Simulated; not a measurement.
## GeSe: all-electron results

```
CELL_PARAMETERS angstrom
0.00000 3.17243 3.17243
3.17243 0.00000 3.17243
3.17243 3.17243 0.00000
ATOMIC_POSITIONS crystal
Ge 0.00000 0.00000 0.00000
Se 0.25000 0.25000 0.25000
```

Atoms are numbered in the order listed.

Conventional cell: a = 6.345 Å, b = 6.345 Å, c = 6.345 Å, α = 90.00°, β = 90.00°, γ = 90.00°. Ge (atom 1) has 4 Se at 2.75 Å as nearest neighbours. Se (atom 2) is surrounded by 4 Ge at 2.75 Å.

The cell was built from the zincblende type and relaxed in the same program, and has space group F-43m; it needn't be a known or the stable phase.

Levels of theory: DFT, PBE, all-electron LAPW, scalar-relativistic; DFT, PBE, PAW with the program's default frozen-core files, scalar-relativistic.

For LAPW: a Γ-centred 10×10×10 k mesh, Fermi–Dirac smearing of 0.08 eV, basis error target 0.5 meV/atom, no spin polarisation. PAW takes a cutoff of 420 eV at this cell. The runs share mesh, smearing and spin set-up. Values come from LAPW unless marked.

```
Pressure at this cell : 0.2 kbar
Volume per atom       : 31.93 Å³
```

Bader charges (from the PAW run): what does the calculation give?

Ge1 +0.67, Se2 -0.67 e.

Predict this quantity. Band gap.

None at this level of theory (metallic, semimetallic, or a small gap that the functional closes).

Predict this quantity. Density of states at the Fermi level (0.2 eV bin).

0.06 states/eV per cell.

Löwdin charges (with 0.06 e of the cell spilling out of the atomic basis, so their sizes and signs hang on that basis): what does the calculation give?

Ge1 0.21, Se2 -0.16 e.

Time and hardware: of two timed runs behind this (inputs of 2 atoms), the shorter needed 28 s of wall time and the longer 42 s, on one thread of Arm Neoverse V1. Launch command: `dft run input.yaml --threads 1 --pin off --max-ram 2048MiB --backend cpu --events-out ev --progress --plain --runs-dir out`. The hosts were shared with other jobs. The program was a development build.
